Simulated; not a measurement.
# N on Ni(100): change of the work function, part 2 of 5

Aim: the work function of Ni(100) at several coverages of N (hollow site), and the dipole that each adsorbate carries.

Plane-wave DFT, PBE, built-in PAW.

So far, work function, upper face (eV): step 2 (the clean slab) 4.88.

## Step 3: The covered slab, k-mesh 6×6×1, coverage 0.25 ML

System of this step: Ni16N (N/Ni(100)). The cell holds 17 atoms: 16 Ni and 1 N. Its edges and angles: a = 4.978 Å, b = 4.978 Å, c = 24.075 Å, α = 90.0°, β = 90.0°, γ = 90.0°. Vacuum lies along c.

The clean slab as it ended is repeated in the plane and the adsorbate is set on one face; the cell's size fixes the coverage, and the k-mesh shrinks with it to keep the sampling density about even. Adsorbate and upper layers relax, since the dipole depends on the height.

File input.yaml:

```yaml
crystal:
  lattice:
    - [4.9780317396, 0.0, 0.0]
    - [0.0, 4.9780317396, 0.0]
    - [0.0, 0.0, 24.0752048366]
  atoms:
    - { symbol: Ni, position: [0.25, 0.25, 0.3738285951], spin: 0.76 }
    - { symbol: Ni, position: [0.0, 0.0, 0.4469328537], spin: 0.69 }
    - { symbol: Ni, position: [0.25, 0.25, 0.520957103], spin: 0.7 }
    - { symbol: Ni, position: [0.0, 0.0, 0.5912980472], spin: 0.76 }
    - { symbol: Ni, position: [0.25, 0.75, 0.3738285951], spin: 0.76 }
    - { symbol: Ni, position: [0.0, 0.5, 0.4469328537], spin: 0.69 }
    - { symbol: Ni, position: [0.25, 0.75, 0.520957103], spin: 0.7 }
    - { symbol: Ni, position: [0.0, 0.5, 0.5912980472], spin: 0.76 }
    - { symbol: Ni, position: [0.75, 0.25, 0.3738285951], spin: 0.76 }
    - { symbol: Ni, position: [0.5, 0.0, 0.4469328537], spin: 0.69 }
    - { symbol: Ni, position: [0.75, 0.25, 0.520957103], spin: 0.7 }
    - { symbol: Ni, position: [0.5, 0.0, 0.5912980472], spin: 0.76 }
    - { symbol: Ni, position: [0.75, 0.75, 0.3738285951], spin: 0.76 }
    - { symbol: Ni, position: [0.5, 0.5, 0.4469328537], spin: 0.69 }
    - { symbol: Ni, position: [0.75, 0.75, 0.520957103], spin: 0.7 }
    - { symbol: Ni, position: [0.5, 0.5, 0.5912980472], spin: 0.76 }
    - { symbol: "N", position: [0.25, 0.25, 0.6261714049] }
magnetization:
  spin_polarized: true
kpoints:
  mp_grid: { grid: [6, 6, 1] }
hamiltonian:
  xc: pbe
scf:
  occupations: { method: fermi_dirac, width: 0.1 }
  convergence: { dr2_threshold: 1.0e-08 }
efield:
  axis: 3
  dipole_correction: true
  ramp_position: 0.97
  ramp_width: 0.06
relax:
  f_tol: 0.02
  max_steps: 60
  constraints: [{ sites: [0, 1, 4, 5, 8, 9, 12, 13] }]
output:
  bader: true
  dos: { projected: true, e_range: [-8, 4] }
  write_potential: true
  write_density: true
  volumetric_format: npy
  elf: true
```

Run with:

```bash
$ dft run input.yaml --threads 4 --pin off --max-ram 12288MiB --backend cpu --events-out ev --progress --plain --runs-dir out
```

Numbers of over 12 decimals in the logs are rounded to 6 here.

The log of the run:

```text
[...]
Crystal: 17 atoms, lattice volume = 596.603 Å³
Basis set: ecut = 420 eV, 11701 PW (Γ), exchange–correlation on 72×72×324 points (8 copies of the dense FFT grid, shifted against one another)
Bands: 183, of which v1, the nominal top of the filled ones, is band 147 counted from 1 (146 counted from 0)
Symmetry: 8 space group operations
k-points: 10 of 36
[...]
Starting moments: Σ|m| = 11.64 μB on 16 of 17 sites
[...]
SCF iter   1: F=—  HF=-93799.191892 eV  |F-HF|=—  |Δ(HF+E_count)|=         —  Δρ=2.86e-2 (↑1.80e-2 ↓2.86e-2)  dr2=1.67e1  dr2_m=1.01e0  M=12.386 μB ∫|m|=12.882 μB  β_m=1.00  ethr=3.10e-3  p=-0.000 e·Å  D=-1.65e-6 V/Å  ΔV_dip=0.00 eV  dr2_dipole=6.83e-1  V_vac-E_F(+/−)=7.19/7.19 eV  ⟨swp⟩=11.1  Hψ=19238  notcnv=0  defer=199
[...]
SCF iter  18: F=-93813.530050 eV  HF=-93813.530050 eV  |F-HF|=7.60e-9  |Δ(HF+E_count)|=   1.62e-8  Δρ=6.02e-7 (↑3.05e-7 ↓6.02e-7)  dr2=3.35e-9  dr2_m=2.19e-10  M=9.506 μB ∫|m|=10.718 μB  ethr=1.81e-12  p=-0.080 e·Å  D=-2.42e-2 V/Å  ΔV_dip=0.58 eV  dr2_dipole=1.19e-11  V_vac-E_F(+/−)=5.47/4.89 eV  ⟨swp⟩=15.1  Hψ=29211  notcnv=0
SCF 1 converged in 18 iterations: F = -93813.530050 eV  dr2 = 3.35e-9
[...]
relax step   1: F+E_penalty+E_count = -93813.53005009 eV  Δ(F+E_penalty+E_count) = +0.000e0 eV  max|allowed force component| = 1.942e0 eV/Å  Δτ_max = 0.0000 Å  (18 SCF iters, accepted)
[...]
SCF iter  14: F=-93813.708064 eV  HF=-93813.708064 eV  |F-HF|=1.11e-9  |Δ(HF+E_count)|=   7.07e-9  Δρ=5.14e-7 (↑3.27e-7 ↓5.14e-7)  dr2=2.78e-9  dr2_m=1.37e-10  M=9.338 μB ∫|m|=10.539 μB  ethr=2.07e-12  p=-0.068 e·Å  D=-2.07e-2 V/Å  ΔV_dip=0.50 eV  dr2_dipole=9.48e-12  V_vac-E_F(+/−)=5.39/4.89 eV  ⟨swp⟩=11.6  Hψ=25591  notcnv=0
SCF 2 converged in 14 iterations: F = -93813.708064 eV  dr2 = 2.78e-9
[...]
relax step   2: F+E_penalty+E_count = -93813.70806354 eV  Δ(F+E_penalty+E_count) = -1.780e-1 eV  max|allowed force component| = 1.499e0 eV/Å  Δτ_max = 0.0493 Å  (14 SCF iters, accepted)
SCF iter   1: F=—  HF=-93813.996028 eV  |F-HF|=—  |Δ(HF+E_count)|=         —  Δρ=5.76e-3 (↑5.76e-3 ↓4.93e-3)  dr2=2.92e-1  dr2_m=5.27e-2  M=9.091 μB ∫|m|=10.307 μB  β_m=1.00  ethr=9.15e-4  p=-0.068 e·Å  D=-2.07e-2 V/Å  ΔV_dip=0.50 eV  dr2_dipole=1.89e-2  V_vac-E_F(+/−)=5.35/4.86 eV  ⟨swp⟩=4.7  Hψ=10005  notcnv=0  defer=352
[...]
SCF iter  15: F=-93813.938989 eV  HF=-93813.938989 eV  |F-HF|=5.53e-9  |Δ(HF+E_count)|=   9.75e-9  Δρ=6.82e-7 (↑2.49e-7 ↓6.82e-7)  dr2=6.30e-9  dr2_m=5.75e-10  M=8.856 μB ∫|m|=10.007 μB  ethr=1.00e-12  p=-0.039 e·Å  D=-1.18e-2 V/Å  ΔV_dip=0.28 eV  dr2_dipole=8.26e-10  V_vac-E_F(+/−)=5.17/4.89 eV  ⟨swp⟩=11.7  Hψ=26261  notcnv=0
SCF 3 converged in 15 iterations: F = -93813.938989 eV  dr2 = 6.30e-9
[...]
relax step   3: F+E_penalty+E_count = -93813.93898913 eV  Δ(F+E_penalty+E_count) = -2.309e-1 eV  max|allowed force component| = 1.698e-1 eV/Å  Δτ_max = 0.1799 Å  (15 SCF iters, accepted)
[...]
relax step   4: F+E_penalty+E_count = -93813.96025641 eV  Δ(F+E_penalty+E_count) = -2.127e-2 eV  max|allowed force component| = 1.130e-1 eV/Å  Δτ_max = 0.0588 Å  (13 SCF iters, accepted)
[...]
relax step   5: F+E_penalty+E_count = -93813.96679157 eV  Δ(F+E_penalty+E_count) = -6.535e-3 eV  max|allowed force component| = 5.185e-2 eV/Å  Δτ_max = 0.0622 Å  (13 SCF iters, accepted)
[...]
relax step   6: F+E_penalty+E_count = -93813.96830542 eV  Δ(F+E_penalty+E_count) = -1.514e-3 eV  max|allowed force component| = 2.273e-2 eV/Å  Δτ_max = 0.0339 Å  (12 SCF iters, accepted)
SCF iter   1: F=—  HF=-93813.969065 eV  |F-HF|=—  |Δ(HF+E_count)|=         —  Δρ=6.89e-4 (↑6.79e-4 ↓6.89e-4)  dr2=3.52e-3  dr2_m=1.00e-3  M=8.769 μB ∫|m|=9.888 μB  β_m=1.00  ethr=1.20e-5  p=-0.028 e·Å  D=-8.56e-3 V/Å  ΔV_dip=0.21 eV  dr2_dipole=2.21e-4  V_vac-E_F(+/−)=5.10/4.89 eV  ⟨swp⟩=3.0  Hψ=7045  notcnv=0  defer=359
[...]
SCF iter  12: F=-93813.968629 eV  HF=-93813.968629 eV  |F-HF|=3.35e-9  |Δ(HF+E_count)|=   1.15e-9  Δρ=6.72e-7 (↑2.25e-7 ↓6.72e-7)  dr2=8.45e-9  dr2_m=4.70e-10  M=8.753 μB ∫|m|=9.869 μB  ethr=1.00e-12  p=-0.027 e·Å  D=-8.06e-3 V/Å  ΔV_dip=0.19 eV  dr2_dipole=1.56e-9  V_vac-E_F(+/−)=5.09/4.89 eV  ⟨swp⟩=11.3  Hψ=24787  notcnv=0
SCF 7 converged in 12 iterations: F = -93813.968629 eV  dr2 = 8.45e-9
relax step   7: F+E_penalty+E_count = -93813.96862886 eV  Δ(F+E_penalty+E_count) = -3.234e-4 eV  max|allowed force component| = 1.918e-2 eV/Å  Δτ_max = 0.0288 Å  (12 SCF iters, accepted)
NSCF: frozen V_eff on 10 k-points
[...]
SCF converged after 12 iterations
Magnetization: 8.7527 μB (150.8763 up, 142.1237 down)
Absolute magnetization: 9.8779 μB (∫|ρ↑−ρ↓|, with the PAW one-centre terms)
[...]
Per-site moments (μB) at R_I (Å): [(0.755550, 1.026719), (0.688466, 1.022726), (0.589066, 0.887278), (0.214841, 0.754042), (0.756633, 1.026719), (0.688466, 1.022726), (0.694401, 1.022726), (0.214841, 0.754042), (0.756633, 1.026719), (0.688466, 1.022726), (0.694401, 1.022726), (0.214841, 0.754042), (0.767295, 1.026719), (0.688466, 1.022726), (0.558399, 1.016563), (0.214841, 0.754042), (0.012785, 0.754042)]
Free energy (F): -93813.968629 eV
[...]
Internal energy: -93813.051224 eV  (E = F + TS)
E sigma→0 (E₀):  -93813.509927 eV
Entropy (-TS):   -0.917404 eV (-53.965 meV/atom)
Fermi energy:    1.981813 eV
Dipole field:    D = -0.008030 V/Å  (p = -0.026475 e·Å, saw-weighted, corrected)
Work function:   Φ+ = 5.0871 eV   Φ− = 4.8938 eV
[...]
--- Forces (eV/Å), atoms counted from 1 ---
  atom   1  Ni     0.00000000     0.00000000     0.31272314
  atom   2  Ni    -0.01546972    -0.01546972    -0.32761085
  atom   3  Ni     0.00000000     0.00000000     0.01918001
  atom   4  Ni     0.00255953     0.00255953    -0.00221410
  atom   5  Ni     0.00000000     0.00000000     0.31187366
  atom   6  Ni    -0.01546972     0.01546972    -0.32761085
  atom   7  Ni    -0.00000000     0.00000000    -0.00035766
  atom   8  Ni     0.00255953    -0.00255953    -0.00221410
  atom   9  Ni     0.00000000     0.00000000     0.31187366
  atom  10  Ni     0.01546972    -0.01546972    -0.32761085
  atom  11  Ni    -0.00000000     0.00000000    -0.00035766
  atom  12  Ni    -0.00255953     0.00255953    -0.00221410
  atom  13  Ni     0.00000000     0.00000000     0.35965053
  atom  14  Ni     0.01546972     0.01546972    -0.32761085
  atom  15  Ni    -0.00000000     0.00000000     0.00233033
  atom  16  Ni    -0.00255953    -0.00255953    -0.00221410
  atom  17  N      0.00000000     0.00000000     0.00234293
  max |Σ_I F_I| component: 4.08e-5 eV/Å
--- Band table (eV; the first three rows and the last of 20) ---
  k-point 0 ↑: bands = [... 143 lower, 1.5059, 1.5394, 1.5431, 1.6131, 1.7951, 1.7977, 2.2882, 2.2882, ... 32 higher]
  k-point 1 ↑: bands = [... 143 lower, 1.4574, 1.4713, 1.5236, 1.5796, 1.6383, 1.6577, 1.8263, 1.9102, ... 32 higher]
  k-point 2 ↑: bands = [... 143 lower, 1.4008, 1.4282, 1.4529, 1.4880, 1.5052, 1.5277, 1.8145, 1.8415, ... 32 higher]
  k-point 9 ↓: bands = [... 143 lower, 1.7085, 2.0340, 2.0772, 2.0772, 2.1929, 2.1929, 2.2163, 2.2445, ... 32 higher]
--- Relaxed structure (7 steps of the walk, 7 accepted, 0 SCFs on fresh bases) ---
  F+E_penalty+E_count = -93813.96862886 eV   max|allowed force component| = 1.918e-2 eV/Å
  atoms:
    - { symbol: Ni, position: [0.250000, 0.250000, 0.373829] }
    - { symbol: Ni, position: [0.0, 0.0, 0.446933] }
    - { symbol: Ni, position: [0.250000, 0.250000, 0.519683] }
    - { symbol: Ni, position: [-0.00484903, -0.00484903, 0.594484] }
    - { symbol: Ni, position: [0.250000, 0.75, 0.373829] }
    - { symbol: Ni, position: [0.0, 0.500000, 0.446933] }
    - { symbol: Ni, position: [0.250000, 0.75, 0.519467] }
    - { symbol: Ni, position: [-0.00484903, 0.504849, 0.594484] }
    - { symbol: Ni, position: [0.75, 0.250000, 0.373829] }
    - { symbol: Ni, position: [0.500000, 0.0, 0.446933] }
    - { symbol: Ni, position: [0.75, 0.250000, 0.519467] }
    - { symbol: Ni, position: [0.504849, -0.00484903, 0.594484] }
    - { symbol: Ni, position: [0.75, 0.75, 0.373829] }
    - { symbol: Ni, position: [0.500000, 0.500000, 0.446933] }
    - { symbol: Ni, position: [0.75, 0.75, 0.521415] }
    - { symbol: Ni, position: [0.504849, 0.504849, 0.594484] }
    - { symbol: N, position: [0.250000, 0.250000, 0.609027] }
--- Bader charges: 17 sites ---
  site symbol  charge [e]  shift [e]    m [muB]
     0     Ni     -0.0127     0.0000     0.7153
     1     Ni      0.0184     0.0001     0.6505
     2     Ni      0.1369     0.0003     0.5599
     3     Ni      0.2079     0.0039     0.2096
     4     Ni     -0.0167     0.0001     0.7178
     5     Ni      0.0184     0.0001     0.6505
     6     Ni      0.0307     0.0003     0.6649
     7     Ni      0.2079     0.0039     0.2096
     8     Ni     -0.0167     0.0001     0.7178
     9     Ni      0.0183     0.0001     0.6505
    10     Ni      0.0308     0.0003     0.6649
    11     Ni      0.2079     0.0039     0.2096
    12     Ni     -0.0150     0.0001     0.7309
    13     Ni      0.0183     0.0001     0.6505
    14     Ni     -0.0344     0.0002     0.5306
    15     Ni      0.2079     0.0039     0.2096
    16      N     -1.0079     0.0147     0.0103
  estimated error of the sums over rays = 6.1e-4 e
```

Run time: 15 min. Hardware: 4 threads of Arm Neoverse V1, shared host; peak memory 3.5 GiB.

Step by step:

```
step  energy less that of the first step (eV)  largest force component (eV/Å)
   1                                   0.0000                          1.9416
   2                                  -0.1780                          1.4994
   3                                  -0.4089                          0.1698
   4                                  -0.4302                          0.1130
   5                                  -0.4367                          0.0519
   6                                  -0.4383                          0.0227
   7                                  -0.4386                          0.0192
```

The run keeps the 8 symmetry operations that it works with, so distortions that break them were not tested.

The atoms that moved most (Å):

```
atom      dx      dy      dz  length
 N17   0.000   0.000  -0.413   0.413
 Ni4  -0.024  -0.024   0.077   0.084
Ni12   0.024  -0.024   0.077   0.084
 Ni8  -0.024   0.024   0.077   0.084
Ni16   0.024   0.024   0.077   0.084
 Ni7   0.000   0.000  -0.036   0.036
Ni11   0.000   0.000  -0.036   0.036
 Ni3   0.000   0.000  -0.031   0.031
```

The relaxed structure:

```
Ni N
1.0
     4.97803    0.00000    0.00000
     0.00000    4.97803    0.00000
     0.00000    0.00000   24.07520
Ni N
16 1
Cartesian
  1.2445 1.2445 9.0000
  0.0000 0.0000 10.7600
  1.2445 1.2445 12.5115
  -0.0241 -0.0241 14.3123
  1.2445 3.7335 9.0000
  0.0000 2.4890 10.7600
  1.2445 3.7335 12.5063
  -0.0241 2.5132 14.3123
  3.7335 1.2445 9.0000
  2.4890 0.0000 10.7600
  3.7335 1.2445 12.5063
  2.5132 -0.0241 14.3123
  3.7335 3.7335 9.0000
  2.4890 2.4890 10.7600
  3.7335 3.7335 12.5532
  2.5132 2.5132 14.3123
  1.2445 1.2445 14.6624
```

This step gave:

| Item | Value |
| --- | --- |
| energy at zero smearing | -93813.5099 eV |
| total moment | 8.753 μB |
| work function, upper face | 5.087 eV |
| work function, lower face | 4.894 eV |
| dipole along the normal | -0.02648 e·Å |
| step between the vacuum levels | 0.1933 eV |

Running mean over 1.76 Å of the planar mean; the ramp of the sawtooth is left out. Electron's electrostatic potential energy less the Fermi level against z:

```
z (Å)  electron's electrostatic potential energy less the Fermi level (eV)
    3                                                                 4.89
    4                                                                 4.89
    5                                                                 4.89
    6                                                                 4.85
    7                                                                 4.39
    8                                                                -1.71
    9                                                                -9.85
   10                                                                -10.3
   11                                                                -10.4
   12                                                                -10.3
   13                                                                -10.1
   14                                                                -11.3
   15                                                                -6.95
   16                                                                 3.79
   17                                                                 5.01
   18                                                                 5.08
   19                                                                 5.09
   20                                                                 5.09
   21                                                                 5.09
```

The density of states has structure finer than the step of the table below, so its rows give means over 0.25 eV, whole bins alone (the curve runs from -8 to 1.98 eV). Peaks (eV: height): total -1.590: 58.4, -1.440: 62.5, -1.380: 51.8, -1.080: 59.1, -0.930: 66.6, -0.840: 55.4, -0.570: 59.0; up -2.140: 37.0, -1.860: 34.4, -1.140: 32.7, -1.080: 30.0, -0.900: 34.3, -0.840: 36.3, -0.600: 38.8; down -1.770: 31.2, -1.590: 33.3, -1.440: 41.9, -1.080: 29.1, -0.960: 36.0, -0.150: 30.8, 0.240: 32.0.

Density of states against energy, zero at the Fermi level; means over each step; values in states/eV a cell:

```
energy (eV)  total     up   down
      -7.75   1.35  0.675  0.670
      -7.50   1.78  0.913  0.864
      -7.25   1.53  0.769  0.758
      -7.00   1.23  0.703  0.530
      -6.75   6.08   3.20   2.88
      -6.50   6.34   3.65   2.69
      -6.25   5.59   2.38   3.21
      -6.00   5.20   2.54   2.66
      -5.75   1.55  0.742  0.806
      -5.50   7.06   3.56   3.50
      -5.25   2.16   1.28  0.881
      -5.00   5.64   2.94   2.70
      -4.75   5.26   3.11   2.16
      -4.50   7.63   4.82   2.81
      -4.25   10.7   7.34   3.37
      -4.00   14.4   8.59   5.81
      -3.75   22.7   16.2   6.43
      -3.50   19.9   12.9   7.03
      -3.25   29.9   13.9   16.0
      -3.00   29.8   14.9   14.9
      -2.75   26.0   15.5   10.6
      -2.50   29.7   16.5   13.2
      -2.25   42.0   27.2   14.8
      -2.00   32.7   17.8   14.8
      -1.75   39.9   21.0   19.0
      -1.50   48.7   22.3   26.5
      -1.25   44.2   25.7   18.5
      -1.00   54.2   28.3   25.9
      -0.75   48.6   28.6   19.9
      -0.50   48.1   24.0   24.1
      -0.25   31.7   5.51   26.2
       0.00   27.0   4.66   22.4
       0.25   24.8   4.24   20.5
       0.50   11.5   3.36   8.15
       0.75   6.44   2.74   3.70
       1.00   5.88   2.65   3.24
       1.25   5.85   2.77   3.08
       1.50   6.00   3.29   2.72
       1.75   6.13   2.87   3.26
```

Projected DOS per atom over height of the atomic layer and energy from the Fermi level. Layers: Ni4 Ni4 Ni4 Ni4N from below.

Ten even steps from '0' (0.02 states/eV) to '9' (4.11 states/eV), each cell a mean:
```
0000
0000
0001
2221
4443
7565
9656
7566
6445
5653
3443
2452
2431
1220
0110
0000
0000
0000
0002
0001
0000
0000
```
Columns: height of the atomic layer (Å) from 9 to 14.4; rows upwards: energy from the Fermi level (eV) from -7.96 to 1.95.

Projected DOS per atom, spin up over height of the atomic layer and energy from the Fermi level. Layers: Ni4 Ni4 Ni4 Ni4N from below.

Ten even steps from '0' (0.01 states/eV) to '9' (2.39 states/eV), each cell a mean:
```
0000
0000
0000
0001
0011
4455
9655
7555
6334
6663
3342
2342
2541
1320
0110
0000
0000
0000
0001
0000
0000
0000
```
Columns: height of the atomic layer (Å) from 9 to 14.4; rows upwards: energy from the Fermi level (eV) from -7.96 to 1.95.

Projected DOS per atom, spin down over height of the atomic layer and energy from the Fermi level. Layers: Ni4 Ni4 Ni4 Ni4N from below.

Ten even steps from '_' (0.01 states/eV) to '@' (1.89 states/eV), each cell a mean:
```
________
________
______..
++====::
@@####==
@@++##++
@@**++##
##******
==++++++
======--
::==----
::**++::
..::::..
..::..__
________
________
________
________
______::
________
________
________
```
Columns: height of the atomic layer (Å) from 9 to 14.4; rows upwards: energy from the Fermi level (eV) from -7.96 to 1.95.

Site moment by atom:

```
atom  site moment (μB)
 Ni1             0.756
 Ni2             0.688
 Ni3             0.589
 Ni4             0.215
 Ni5             0.757
 Ni6             0.688
 Ni7             0.694
 Ni8             0.215
 Ni9             0.757
Ni10             0.688
Ni11             0.694
Ni12             0.215
Ni13             0.767
Ni14             0.688
Ni15             0.558
Ni16             0.215
 N17             0.013
```

Spin density in the ca plane at fractional y = 0.250, with atoms of Ni and N within 0.2 Å of it.

Ten even steps from '0' (0.0 e/Å³) to '9' (2.2 e/Å³), each cell a mean:
```
00000000000000000000000000000000000000000000
00000001000000000100000000000000000000000000
00000038200000015610000000000000000000000000
00000037200000005510000000000000000000000000
00000001000000001100000000000000000000000000
00000000000000000000000000000000000000000000
00000000000000000000000000000000000000000000
00000000000000000000000000000000000000000000
00000013100000002200000000000000000000000000
00000039300000005610000000000000000000000000
00000013100000002200000000000000000000000000
00000000000000000000000000000000000000000000
00000000000000000000000000000000000000000000
```
Columns run along c (16.0 Å, from fractional 0.27 to 0.93 of the cell), rows up along a (5.0 Å). Atoms in or near the plane, at fractional coordinates: Ni at (0.37, 0.25), Ni at (0.52, 0.25), Ni at (0.37, 0.75), Ni at (0.52, 0.75), N at (0.61, 0.25).

Valence density in the ca plane at fractional y = 0.250, with atoms of Ni and N within 0.2 Å of it. It is the smooth field of the valence electrons, not physical close to the nuclei.

Ten steps, logarithmic in the rise over the least value, from '0' (0 e/Å³) to '9' (44 e/Å³), each cell a mean:
```
00000011111111111110010000000000000000000000
00000145411000135531000000000000000000000000
00000379731000158951000000000000000000000000
00000379731000158951000000000000000000000000
00000145411000135531000000000000000000000000
00000011111111111110010000000000000000000000
00000011111111111110111100000000000000000000
00000123211011113311112210000000000000000000
00000268621000147741134420000000000000000000
00000389731000159962134431000000000000000000
00000267621000147741134420000000000000000000
00000123211011112311112210000000000000000000
00000011111111111110111100000000000000000000
```
Columns run along c (16.0 Å, from fractional 0.27 to 0.93 of the cell), rows up along a (5.0 Å). Atoms in or near the plane, at fractional coordinates: Ni at (0.37, 0.25), Ni at (0.52, 0.25), Ni at (0.37, 0.75), Ni at (0.52, 0.75), N at (0.61, 0.25).

(Continued in part 3 of 5.)

[Logs are printed without paths, hosts, clocks, repeated set-up lines and the standing remarks that a program may print on its own settings, such as how far it seeks lower states.]

[Hosts, paths, dates, database ids (printed as entryN), source tags and the programs' standing remarks are cut or masked in the printed files.]

[Maps of the electrostatic potential energy from the program leave out the sawtooth potential of an applied field or a dipole correction, so their vacuum need not be flat; planar profiles and work functions include it.]

[The density of states shown here was stored with 400 of the rows of the run's finer table, so its peaks can read low, often by over a quarter, or be missed, and its means over a window can be off by a tenth or more.]
